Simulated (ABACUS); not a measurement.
Runs of ABACUS 3.10.1 on CrN. It takes space group Pm-3m (No. 221, cubic). Conventional cell: a = 2.509 Å, b = 2.509 Å, c = 2.509 Å, α = 90.00°, β = 90.00°, γ = 90.00°. Cr (site symmetry m-3m) has 8 N at 2.17 Å as nearest neighbours. N (site symmetry m-3m) is surrounded by 8 Cr at 2.17 Å. The cell was built by a generator and needn't be a form met in nature.

| level | gap on the mesh (eV) | pressure (GPa) | moment (μB) |
| --- | --- | --- | --- |
| TPSS | none | -3.7 | 1.21 |
| SCAN | none | -5.5 | (a) |
| PBE | none | -2.5 | 1.19 |
| BLYP | none | -0.5 | (b) |
| LDA | none | -7.0 | 0.97 |
| SOGGA | none | -5.5 | 1.12 |
| PBEsol | none | -5.0 | 1.12 |

Alike in all rows: task relaxation of cell and atoms; potentials or basis SG15 ONCV 1.2 PBE, plane waves; spin collinear, ferromagnetic start; cell relaxed; k mesh 8 × 8 × 8; cutoff (eV) 1293; smearing fermi-dirac 0.05 eV.

Task: Estimate the missing entries.

Result: (a) 1.41; (b) 1.20.

Caveats: one lattice vector was held during the relaxation; a cell with one magnetic atom can't hold antiferromagnetic order, which such compounds often take; the potentials were made for another functional, which shifts forces and pressure (some runs).

A gap of «none» marks a metal or a gap under the smearing width.

Wall time of the runs with 2 atoms in the input: BLYP cell relaxation, 33 s; PBE cell relaxation, 35 s; PBEsol cell relaxation, 45 s; LDA cell relaxation, 45 s; SOGGA cell relaxation, 48 s; SCAN cell relaxation, 3.2 min; TPSS cell relaxation, 4.9 min. They ran on 4 MPI ranks of AMD EPYC 7R43 (Zen 3). This isn't a like-for-like benchmark. The hosts were shared, so the times are rough.
